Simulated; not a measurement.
Here is an unrelaxed guess for TiCrC6N6.

```xyz
14
Lattice="0.0000 5.1380 5.1380 5.1380 0.0000 5.1380 5.1380 5.1380 0.0000" Properties=species:S:1:pos:R:3 pbc="T T T"
Ti    5.1380    5.1380    5.1380
Cr    0.0000    0.0000    0.0000
C     1.9380    5.1380    5.1380
C     5.1380    1.9380    5.1380
C     5.1380    5.1380    1.9380
C     8.3380    5.1380    5.1380
C     5.1380    8.3380    5.1380
C     5.1380    5.1380    8.3380
N     3.1080    5.1380    5.1380
N     5.1380    3.1080    5.1380
N     5.1380    5.1380    3.1080
N     7.1680    5.1380    5.1380
N     5.1380    7.1680    5.1380
N     5.1380    5.1380    7.1680
```

Theory: DFT PBE, scalar-relativistic, plane waves, PAW. Cutoff 420 eV; k points 4×4×4 on the computed 14-atom cell (Γ-centred); Gaussian smearing, width 0.10 eV; collinear spin from starting moments -1.0 3.0 0.0 0.0 0.0 0.0 0.0 0.0 0.0 0.0 0.0 0.0 0.0 0.0 μB.

Energies over the elements count from the elements' standard structures at the same level (N₂ as a molecule), with no fitted energy shifts.

Problem. What does a single point on this coarse mesh give?

Solution. The pressure is 3.6 GPa (it wants to expand), the largest force is 0.51 eV/Å, and the energy is +0.08 eV/atom against the elements. The shortest distance is 1.17 Å.

Problem. How much does it gain on relaxing, and where does it end?

Solution. Relaxing gains under 0.1 eV/atom (the start's value is from the coarse mesh, so the gain is rough) in 9 ionic steps and ends at +0.07 eV/atom on the finer mesh. The symmetry stays Fm-3m (No. 225). The volume per atom grows by 5.3 %, from 19.4 to 20.4 Å³. The shortest distance stays 1.17 Å (C–N). Conventional cell: a = 10.454 Å. Ti has 6 N at 2.05 Å; Cr is surrounded by 6 C at 2.00 Å; C is surrounded by 1 N at 1.17 Å and 1 Cr at 2.00 Å; around N lie 1 C at 1.17 Å and 1 Ti at 2.05 Å.

The last run used collinear spin, a 6×6×6 mesh for its 14-atom cell and Gaussian smearing of 0.10 eV. No Hubbard U is applied to the open shell of Cr and Ti. The reference form of C is held partly by dispersion forces, which this level lacks. Another magnetic order may lie lower. The relaxation can't lower the symmetry of the start. Symmetry constrained the relaxation, so the result can be a saddle point.

Wall-clock times with 14 atoms in the input, where recorded: PBE single point, 22 s; PBE cell relaxation (2 runs), 85 s to 2.8 min each. They ran on one thread of Intel Xeon Platinum 8259CL (Skylake/Cascade Lake). Launch command: `dft run input.yaml --threads 1 --pin off --max-ram 2560MiB --backend cpu --events-out ev --progress --plain --runs-dir out`. The times give a sense of scale, and aren't a controlled comparison. The hosts were shared, so the times are rough. The program was a development build.
